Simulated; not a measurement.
Input and command of a calculation (plane waves; scalar-relativistic PAW potentials unless the input names others):

```yaml
crystal:
  lattice:
    - [5.3245740763, 0.0, 0.0]
    - [0.0, 5.3245740763, 0.0]
    - [0.0, 0.0, 5.3245740763]
  atoms:
    - { symbol: Sr, position: [0.0, 0.0, 0.0] }
    - { symbol: Sr, position: [0.5, 0.5, 0.5] }
    - { symbol: Ir, position: [0.0, 0.5, 0.25] }
    - { symbol: Ir, position: [0.0, 0.5, 0.75] }
    - { symbol: Ir, position: [0.25, 0.0, 0.5] }
    - { symbol: Ir, position: [0.75, 0.0, 0.5] }
    - { symbol: Ir, position: [0.5, 0.75, 0.0] }
    - { symbol: Ir, position: [0.5, 0.25, 0.0] }
basis:
  ecutwfc: 420
  xc_grid: 1
kpoints:
  mp_grid: { grid: [8, 8, 8] }
hamiltonian:
  xc: pbe
scf:
  occupations: { method: gaussian, width: 0.1 }
  mixing: { preconditioner: ldos }
output:
  forces: true
  eigenvalues: true
  stress: true
relax:
  adjacent_minimum: "off"
  f_tol: 0.01
  max_steps: 80
  cell: { stress_tol: 0.05 }
```

```bash
dft run input.yaml --threads 1 --pin off --max-ram 2560MiB --backend cpu --events-out ev --progress --plain --runs-dir out
```

Abridged log:
```
Basis set: ecut = 420 eV, 2945 PW (Γ)
Bands: 74, of which v1, the nominal top of the filled ones, is band 61 counted from 1 (60 counted from 0)
Symmetry: 48 space group operations
k-points: 35 of 512
SCF iter   1: F=—  HF=-78692.697534 eV  |F-HF|=—  |Δ(HF+E_count)|=         —  Δρ=8.90e-3  dr2=6.59e-2  ethr=1.77e-3  ⟨swp⟩=6.3  Hψ=10492  notcnv=0  defer=20
SCF iter   2: F=—  HF=-78692.688320 eV  |F-HF|=—  |Δ(HF+E_count)|=   9.21e-3  Δρ=2.70e-3  dr2=5.96e-3  ethr=5.40e-5  ⟨swp⟩=2.0  Hψ=4118  notcnv=0  defer=60
SCF iter   3: F=—  HF=-78692.688212 eV  |F-HF|=—  |Δ(HF+E_count)|=   1.09e-4  Δρ=1.08e-3  dr2=1.87e-3  ethr=4.89e-6  ⟨swp⟩=2.1  Hψ=4557  notcnv=0  defer=60
SCF iter   4: F=—  HF=-78692.687780 eV  |F-HF|=—  |Δ(HF+E_count)|=   4.31e-4  Δρ=2.92e-4  dr2=1.43e-4  ethr=1.53e-6  ⟨swp⟩=2.0  Hψ=3109  notcnv=0  defer=60
SCF iter   5: F=—  HF=-78692.687755 eV  |F-HF|=—  |Δ(HF+E_count)|=   2.52e-5  Δρ=6.58e-5  dr2=4.20e-6  ethr=1.17e-7  ⟨swp⟩=2.0  Hψ=3365  notcnv=0  defer=60
SCF iter   6: F=—  HF=-78692.687741 eV  |F-HF|=—  |Δ(HF+E_count)|=   1.40e-5  Δρ=7.36e-6  dr2=4.04e-8  ethr=8.20e-11  ⟨swp⟩=9.2  Hψ=14616  notcnv=0
SCF iter   7: F=-78692.687741 eV  HF=-78692.687741 eV  |F-HF|=1.02e-9  |Δ(HF+E_count)|=   2.47e-8  Δρ=1.61e-6  dr2=2.41e-9  ethr=3.31e-11  ⟨swp⟩=2.0  Hψ=7866  notcnv=0
SCF 1 converged in 7 iterations: F = -78692.687741 eV  dr2 = 2.41e-9
relax step   1: F+E_penalty+E_count = -78692.68774102 eV  Δ(F+E_penalty+E_count) = +0.000e0 eV  max|allowed force component| = 2.703e-17 eV/Å  Δτ_max = 0.0000 Å  P = -2.326 GPa  Ω = 150.957 Å³  (7 SCF iters, dr2 threshold 1.00e-7 eV, accepted)
Crystal: 8 atoms, lattice volume = 142.472 Å³
Basis set: ecut = 420 eV, 2801 PW (Γ)
Initial density: handed on by an earlier stage of this run
Initial wavefunctions: those handed on with the density
SCF iter   1: F=—  HF=-78692.612263 eV  |F-HF|=—  |Δ(HF+E_count)|=         —  Δρ=4.89e-3  dr2=5.59e-2  ethr=4.44e-5  ⟨swp⟩=1.4  Hψ=10963  notcnv=0
   ...
SCF iter   2: F=—  HF=-78692.707593 eV  |F-HF|=—  |Δ(HF+E_count)|=   7.60e-6  Δρ=6.02e-5  dr2=3.97e-6  ethr=2.05e-8  ⟨swp⟩=2.0  Hψ=3624  notcnv=0
SCF iter   3: F=—  HF=-78692.707593 eV  |F-HF|=—  |Δ(HF+E_count)|=   5.06e-7  Δρ=1.69e-5  dr2=5.26e-7  ethr=3.25e-9  ⟨swp⟩=2.0  Hψ=4535  notcnv=0
SCF iter   4: F=-78692.707592 eV  HF=-78692.707592 eV  |F-HF|=2.21e-8  |Δ(HF+E_count)|=   1.09e-7  Δρ=4.01e-6  dr2=2.85e-8  ethr=7.29e-11  ⟨swp⟩=5.4  Hψ=8627  notcnv=0
SCF 4 converged in 4 iterations: F = -78692.707592 eV  dr2 = 2.85e-8
relax step   4: F+E_penalty+E_count = -78692.70759239 eV  Δ(F+E_penalty+E_count) = -1.716e-4 eV  max|allowed force component| = 3.462e-17 eV/Å  Δτ_max = 0.0000 Å  P = -0.001 GPa  Ω = 148.364 Å³  energy of the carried Pulay correction = +6.894e-4 eV  (4 SCF iters, dr2 threshold 8.90e-8 eV, accepted)
Initial wavefunctions: pseudopotential atomic-orbital guess (no wavefunctions were taken with the density)
SCF iter   1: F=—  HF=-78692.706812 eV  |F-HF|=—  |Δ(HF+E_count)|=         —  Δρ=4.43e-5  dr2=4.90e-7  ethr=1.39e-6  ⟨swp⟩=3.1  Hψ=17087  notcnv=0
SCF iter   2: F=—  HF=-78692.706818 eV  |F-HF|=—  |Δ(HF+E_count)|=   6.00e-6  Δρ=8.91e-6  dr2=6.39e-8  ethr=4.02e-10  ⟨swp⟩=3.1  Hψ=6147  notcnv=0
SCF iter   3: F=—  HF=-78692.706818 eV  |F-HF|=—  |Δ(HF+E_count)|=   1.94e-8  Δρ=3.13e-6  dr2=1.17e-8  ethr=5.24e-11  ⟨swp⟩=2.0  Hψ=4745  notcnv=0
SCF iter   4: F=—  HF=-78692.706818 eV  |F-HF|=—  |Δ(HF+E_count)|=   2.71e-9  Δρ=4.19e-7  dr2=2.55e-10  ethr=9.56e-12  ⟨swp⟩=2.0  Hψ=3455  notcnv=0
SCF iter   5: F=-78692.706818 eV  HF=-78692.706818 eV  |F-HF|=4.37e-11  |Δ(HF+E_count)|=  2.91e-11  Δρ=1.01e-7  dr2=8.13e-12  ethr=1.00e-12  ⟨swp⟩=6.3  Hψ=9866  notcnv=0
SCF 5 converged in 5 iterations: F = -78692.706818 eV  dr2 = 8.13e-12
SCF converged after 5 iterations
Free energy (F): -78692.706818 eV
Harris-Foulkes:  -78692.706818 eV  (|F-HF|=4.37e-11)
Internal energy: -78692.632441 eV  (E = F + TS)
E sigma→0 (E₀):  -78692.669629 eV
Entropy (-TS):   -0.074376 eV (-9.297 meV/atom)
Fermi energy:    17.442519 eV
--- Forces (eV/Å), atoms counted from 1 ---
  atom   1  Sr     0.00000000     0.00000000     0.00000000
  atom   2  Sr     0.00000000     0.00000000     0.00000000
  atom   3  Ir     0.00000000     0.00000000     0.00000000
  atom   4  Ir     0.00000000     0.00000000     0.00000000
  atom   5  Ir     0.00000000     0.00000000     0.00000000
  atom   6  Ir     0.00000000     0.00000000     0.00000000
  atom   7  Ir     0.00000000     0.00000000     0.00000000
  atom   8  Ir     0.00000000     0.00000000     0.00000000
--- Stress (GPa, compression-positive) ---
        0.006453       0.000000       0.000000
        0.000000       0.006453       0.000000
        0.000000       0.000000       0.006453
  P = ⅓ Tr σ = 0.0065 GPa (0.065 kbar)
--- Relaxed structure (4 steps of the walk, 3 accepted, 1 SCFs on fresh bases) ---
  F+E_penalty+E_count = -78692.70681761 eV   max|allowed force component| = 3.816e-17 eV/Å   (the final SCF, on the basis selected at the relaxed cell)
  cell:  # Å, volume = 148.3641 Å³
    - [5.29390638, 0.0, 0.0]
    - [0.0, 5.29390638, 0.0]
    - [0.0, 0.0, 5.29390638]
  atoms:
    - { symbol: Sr, position: [0.0, 0.0, 0.0] }
    - { symbol: Sr, position: [0.5, 0.5, 0.5] }
    - { symbol: Ir, position: [0.0, 0.5, 0.25] }
    - { symbol: Ir, position: [0.0, 0.5, 0.75000000] }
    - { symbol: Ir, position: [0.25, 0.0, 0.5] }
    - { symbol: Ir, position: [0.75000000, 0.0, 0.5] }
    - { symbol: Ir, position: [0.5, 0.75000000, 0.0] }
    - { symbol: Ir, position: [0.5, 0.25, 0.0] }
```

Apart from outputs and empty bands, the input differs from a reference run on usual settings in scf.mixing.preconditioner: not typed → "ldos"; basis.xc_grid: not typed → 1. The reference, at the same start, ended its own course with a relaxed volume of 18.55 Å³/atom, pressure 0.01 GPa, largest force 0.000 eV/Å, no gap on the mesh. This run converged in 30 SCF iterations over all its steps (reference: 37) with an energy at zero smearing 0.01 meV/atom below the reference's, a relaxed volume of 18.55 Å³/atom, pressure 0.01 GPa, largest force 0.000 eV/Å, no gap on the mesh.

It took 2.3 min on 1 thread of Arm Neoverse V1, with other jobs on the host, peak memory 0.55 GiB.